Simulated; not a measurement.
Theory: DFT PBE, scalar-relativistic, plane waves, PAW, and for the lanthanide a 4f-in-core norm-conserving potential. Cutoff 660 eV, Γ-centred meshes of about 0.25 Å⁻¹ or finer for metals and 0.3 Å⁻¹ for insulators (2π included), Gaussian smearing. No spin polarisation.

Relaxed forms of PrYSe₃:

Cell 1. Space group Pm (No. 6), monoclinic, a = 5.711 Å, b = 4.525 Å, c = 7.551 Å, β = 112.0°. Pr has 6 Se at 2.95–3.06 Å; Y has 5 Se at 2.71–2.88 Å; Se on its first site is surrounded by 2 Y at 2.79 Å and 2 Pr at 2.96 Å; Se on its second site is surrounded by 1 Y at 2.71 Å and 2 Pr at 2.95 Å; 1 more site not described.

Cell 2. Space group P3m1 (No. 156), trigonal, a = 4.651 Å, c = 7.586 Å. Pr is surrounded by 3 Se at 2.88 Å and 4 Se at 3.18–3.24 Å; Y is surrounded by 4 Se at 2.80–2.94 Å and 3 Se at 3.23 Å; around Se on its first site lie 3 Y at 3.23 Å, 3 Pr at 3.24 Å and 6 Se at 3.74–3.92 Å; Se on its second site is surrounded by 3 Y at 2.80 Å, 1 Pr at 3.18 Å, 3 Se at 3.43 Å and 3 Se at 3.74 Å; 1 more site not described.

Cell 3. Space group P-1 (No. 2), triclinic, a = 4.172 Å, b = 5.905 Å, c = 6.330 Å, α = 74.5°, β = 86.4°, γ = 86.4°. Around Pr lie 4 Se at 2.93–2.98 Å, 2 Se at 3.17 Å and 2 Y at 3.71 Å; Y has 6 Se at 2.83–2.95 Å and 2 Pr at 3.71 Å; Se on a site of symmetry 1 is surrounded by 2 Y at 2.83–2.88 Å, 2 Pr at 2.93–2.98 Å and 1 Se at 3.29 Å; Se on a site of symmetry -1 is surrounded by 2 Y at 2.95 Å and 2 Pr at 3.17 Å.

**Question.** Order them by Kohn–Sham gap, widest first, and say which is lowest in energy.

**Answer.** Gaps on the mesh: 2.13 eV for cell 1, 1.35 eV for cell 2, none for cell 3. Lowest in energy is cell 1; cell 2 lies 10 meV/atom higher and cell 3 lies 158 meV/atom higher. The lowest form also has the widest gap. Counting Se atoms around Pr and Y (those within 1.25 times the shortest such distance or 1.15 times the sum of covalent radii, 1.27 where that leaves under three; a plus sign parts nearer from farther groups): cell 1 (Pm, 36.2 Å³/atom) has Pr 6, Y 5; cell 2 (P3m1, 28.4 Å³/atom) has Pr 3+4, Y 4+3; cell 3 (P-1, 30.0 Å³/atom) has Pr 6, Y 6.

Gaps are read on each cell's k mesh and can be smaller between its points; Kohn–Sham gaps at this level usually fall short of measured ones, and a small gap can close altogether. The zero gap of P-1 may come from the functional, which often closes small gaps, or the cell may be a true semimetal. With atoms moved at random, cell 1 and cell 2 came back. Cell 3 had no clear such test and can be a saddle point. Some types were kept out of the candidates beforehand, so the set may lack a known form.

The lanthanide is trivalent by construction, without f bands, f moments or other valences.

Wall times, where recorded: PBE cell relaxation (3 runs, 5 atoms), 7.2 to 23 min each on one thread; PBE phonon run, 26 min on 3 threads. They ran on Arm Neoverse V1. Launch command of the longest: `dft run input.yaml --threads 3 --pin off --max-ram 8448MiB --backend cpu --events-out ev --progress --plain --runs-dir out`. This isn't a like-for-like benchmark. The hosts were shared, and the program was a development build.
